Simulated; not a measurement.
# CsBr: a single-point run

Aim: a sound single-point run of CsBr. The structure is shown as the input types it. The cell is built on a prototype (zincblende) and needn't be the phase found in nature.

Method: density functional or hybrid calculation with the settings of its input, plane waves (as first typed).

2 further runs of the same task are left out: 2 that didn't finish.

### 1 The starting structure

It takes space group F-43m (No. 216, cubic). Conventional cell: a = 8.184 Å, b = 8.184 Å, c = 8.184 Å, α = 90.00°, β = 90.00°, γ = 90.00°. Cs (site symmetry -43m) is surrounded by 4 Br at 3.54 Å. Br (site symmetry -43m) has 4 Cs at 3.54 Å as nearest neighbours.

As a file:

```
Cs Br
1.0
     0.00000    4.09177    4.09177
     4.09177    0.00000    4.09177
     4.09177    4.09177    0.00000
Cs Br
1 1
Cartesian
  0.0000 0.0000 0.0000
  2.0459 2.0459 2.0459
```

### 2 Input and run

The input, input.yaml:

```yaml
crystal:
  lattice:
    - [0.0, 4.0917654322, 4.0917654322]
    - [4.0917654322, 0.0, 4.0917654322]
    - [4.0917654322, 4.0917654322, 0.0]
  atoms:
    - { symbol: Cs, position: [0.0, 0.0, 0.0] }
    - { symbol: Br, position: [0.25, 0.25, 0.25] }
kpoints:
  mp_grid: { grid: [4, 4, 4] }
hamiltonian:
  xc: pbesol
scf:
  occupations: { method: fixed }
  n_extra_bands: 4
  max_iter: 58
output:
  forces: true
  stress: true
  eigenvalues: true
basis:
  ecutwfc: 160
```

Launch:

```
> dft run input.yaml --threads 4 --pin off --max-ram 3686MiB --backend cpu --events-out ev --progress --plain --runs-dir out
```

What happens when this is run?

This run ends as converged, with warnings (cutoff below recommended). Its log warns: «basis.ecutwfc = 160 eV is below the records' recommended 420 eV ...»

In the input, basis.ecutwfc is 160. The cutoff lies far under what these potentials need. The potentials' recommended cutoff is 420 eV.

The test: delete basis.ecutwfc (the default then holds).

Timing: of two timed runs behind this (inputs of 2 atoms), the shorter needed 1.5 s of wall time and the longer 3.1 s, on 4 threads (processor not recorded). Among them: PBEsol single point, 3.1 s. The program was a development build.
